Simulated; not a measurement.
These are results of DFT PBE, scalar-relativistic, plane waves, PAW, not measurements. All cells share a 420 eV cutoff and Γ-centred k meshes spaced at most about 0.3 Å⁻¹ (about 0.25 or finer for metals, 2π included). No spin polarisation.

All energies are static (0 K, no zero-point motion).

Question: Order these relaxed structures of Be₂ZnTe₅ by energy, lowest first, with the energy over the lowest of them.
A.

```cif
data_structure
_symmetry_space_group_name_H-M 'P-42m'
_symmetry_Int_Tables_number 111
_cell_length_a 5.8702
_cell_length_b 5.8702
_cell_length_c 6.7798
_cell_angle_alpha 90.000
_cell_angle_beta 90.000
_cell_angle_gamma 90.000
_cell_volume 233.63
loop_
_atom_site_label
_atom_site_type_symbol
_atom_site_symmetry_multiplicity
_atom_site_Wyckoff_symbol
_atom_site_fract_x
_atom_site_fract_y
_atom_site_fract_z
_atom_site_occupancy
Be1 Be 2 f 0.50000 0.00000 0.50000 1
Zn1 Zn 1 a 0.00000 0.00000 0.00000 1
Te1 Te 4 n 0.23255 0.23255 0.30417 1
Te2 Te 1 d 0.50000 0.50000 0.00000 1
```

B.

```cif
data_structure
_symmetry_space_group_name_H-M 'I4/m'
_symmetry_Int_Tables_number 87
_cell_length_a 7.8670
_cell_length_b 7.8670
_cell_length_c 6.6044
_cell_angle_alpha 90.000
_cell_angle_beta 90.000
_cell_angle_gamma 90.000
_cell_volume 408.74
loop_
_atom_site_label
_atom_site_type_symbol
_atom_site_symmetry_multiplicity
_atom_site_Wyckoff_symbol
_atom_site_fract_x
_atom_site_fract_y
_atom_site_fract_z
_atom_site_occupancy
Be1 Be 4 d 0.00000 0.50000 0.25000 1
Zn1 Zn 2 b 0.00000 0.00000 0.50000 1
Te1 Te 8 h 0.32510 0.84882 0.50000 1
Te2 Te 2 a 0.00000 0.00000 0.00000 1
```

C.

```cif
data_structure
_symmetry_space_group_name_H-M 'P3m1'
_symmetry_Int_Tables_number 156
_cell_length_a 4.0843
_cell_length_b 4.0843
_cell_length_c 15.0091
_cell_angle_alpha 90.000
_cell_angle_beta 90.000
_cell_angle_gamma 120.000
_cell_volume 216.83
loop_
_atom_site_label
_atom_site_type_symbol
_atom_site_symmetry_multiplicity
_atom_site_Wyckoff_symbol
_atom_site_fract_x
_atom_site_fract_y
_atom_site_fract_z
_atom_site_occupancy
Be1 Be 1 a 0.00000 0.00000 0.19712 1
Be2 Be 1 c 0.66667 0.33333 0.65906 1
Zn1 Zn 1 b 0.33333 0.66667 0.42494 1
Te1 Te 1 a 0.00000 0.00000 0.03040 1
Te2 Te 1 b 0.33333 0.66667 0.24675 1
Te3 Te 1 c 0.66667 0.33333 0.49556 1
Te4 Te 1 a 0.00000 0.00000 0.71188 1
Te5 Te 1 b 0.33333 0.66667 0.89529 1
```

Answer: B (0 meV/atom), C (69 meV/atom), A (133 meV/atom). Forms: B I4/m; C P3m1; A P-42m. Counting Te atoms around Be and Zn (those within 1.25 times the shortest such distance or 1.15 times the sum of covalent radii, 1.27 where that leaves under three; a plus sign parts nearer from farther groups): B has Be 4, Zn 4+2; C has Be 4, Zn 4; A has Be 4, Zn 4. A holds Te–Te units of three or more atoms (shortest 3.03 Å) (bonds between like non-metal atoms; other contacts aren't counted). All come from invented guesses.

No dispersion correction is applied, so the spacing and binding between layers, chains or molecules are poorly described (P3m1), and this can change margins and order among such cells. Spin–orbit coupling, which can matter for Te, is left out. Cells relaxed within their symmetry can be saddle points. Some types were kept out of the candidates beforehand, so the set may lack a known form.
